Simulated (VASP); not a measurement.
VASP 6.6.1 run: CaS

INCAR

```
ISMEAR = -1
NSW = 40
LWAVE = .FALSE.
SIGMA = 0.02
IBRION = 2
ISIF = 3
PREC = Accurate
LASPH = .TRUE.
EDIFFG = -5E-3
LREAL = .FALSE.
EDIFF = 1E-7
LCHARG = .FALSE.
NELM = 65
ENCUT = 600
NBANDS = 15
GGA = CA
```

KPOINTS

```
KPOINTS created by Atomic Simulation Environment
0
Gamma
8 8 8
0 0 0
```

POSCAR

```
Ca S
 1.0000000000000000
     0.0000000000000000    2.8565782364196779    2.8565782364196779
     2.8565782364196779    0.0000000000000000    2.8565782364196779
     2.8565782364196779    2.8565782364196779    0.0000000000000000
 Ca  S
   1   1
Cartesian
  0.0000000000000000  0.0000000000000000 -0.0000000000000000
  2.8565782364196779  2.8565782364196779  2.8565782364196779
```

The recommended LDA PAW datasets give the neutral cell 16 valence electrons.

Command

```
mpirun -np 1 vasp_std
```

Question: Predict the outcome of this run.

Answer: It converged. Results: relaxed cell vector lengths 3.940, 3.940, 3.940 Å; relaxed cell volume 43.26 Å³.

OSZICAR

```
N       E                     dE             d eps       ncg     rms          rms(c)
DAV:   1     0.118891423011E+03    0.11889E+03   -0.82430E+03   870   0.112E+03
DAV:   2    -0.655126107757E+01   -0.12544E+03   -0.11899E+03  1080   0.266E+02
DAV:   3    -0.114569367064E+02   -0.49057E+01   -0.48647E+01  1187   0.513E+01
DAV:   4    -0.116875170027E+02   -0.23058E+00   -0.23042E+00  1256   0.935E+00
DAV:   5    -0.116890694966E+02   -0.15525E-02   -0.15523E-02  1122   0.908E-01    0.514E+00
DAV:   6    -0.114160352178E+02    0.27303E+00   -0.39308E-01  1031   0.330E+00    0.331E+00
DAV:   7    -0.113893958225E+02    0.26639E-01   -0.86098E-02  1144   0.191E+00    0.164E+00
DAV:   8    -0.113864004272E+02    0.29954E-02   -0.13859E-02  1052   0.101E+00    0.294E-01
DAV:   9    -0.113860489172E+02    0.35151E-03   -0.98261E-04  1059   0.287E-01    0.925E-02
DAV:  10    -0.113860934517E+02   -0.44535E-04   -0.14659E-04  1309   0.897E-02    0.169E-02
...
DAV:   1    -0.114619290235E+02   -0.30428E-01   -0.70091E-01  1199   0.786E+00    0.110E+00
DAV:   2    -0.114399758471E+02    0.21953E-01   -0.52887E-02  1088   0.202E+00    0.496E-01
DAV:   3    -0.114339176092E+02    0.60582E-02   -0.28667E-02  1473   0.131E+00    0.250E-01
DAV:   4    -0.114341151280E+02   -0.19752E-03   -0.87026E-04   989   0.280E-01    0.134E-01
DAV:   5    -0.114343759378E+02   -0.26081E-03   -0.41953E-04  1376   0.769E-02    0.308E-02
DAV:   6    -0.114343810267E+02   -0.50889E-05   -0.16122E-05   933   0.258E-02    0.129E-02
DAV:   7    -0.114343795965E+02    0.14302E-05   -0.51243E-07  1127   0.799E-03    0.667E-03
DAV:   8    -0.114343797488E+02   -0.15231E-06   -0.16055E-07  1111   0.480E-03    0.134E-03
DAV:   9    -0.114343797449E+02    0.39443E-08   -0.75865E-09   463   0.794E-04
   3 F= -.11434380E+02 E0= -.11434380E+02  d E =-.482831E-01
```

| ionic step | ΔE (meV/atom) | volume (Å³) | largest force (eV/Å) | pressure (GPa) | electronic steps |
| --- | --- | --- | --- | --- | --- |
| 1 | 0.0 | 46.62 | 0.000 | -4.32 | 13 |
| 2 | -22.7 | 42.50 | 0.000 | 1.24 | 11 |
| 3 | -24.1 | 43.26 | 0.000 | 0.01 | 9 |

On sound settings the LDA relaxation ends at 43.26 Å³.

Time and hardware: the VASP run behind this (2 atoms in its input) took 82 s of wall time on one MPI rank of Intel Xeon Platinum 8488C. The host was shared with other jobs.
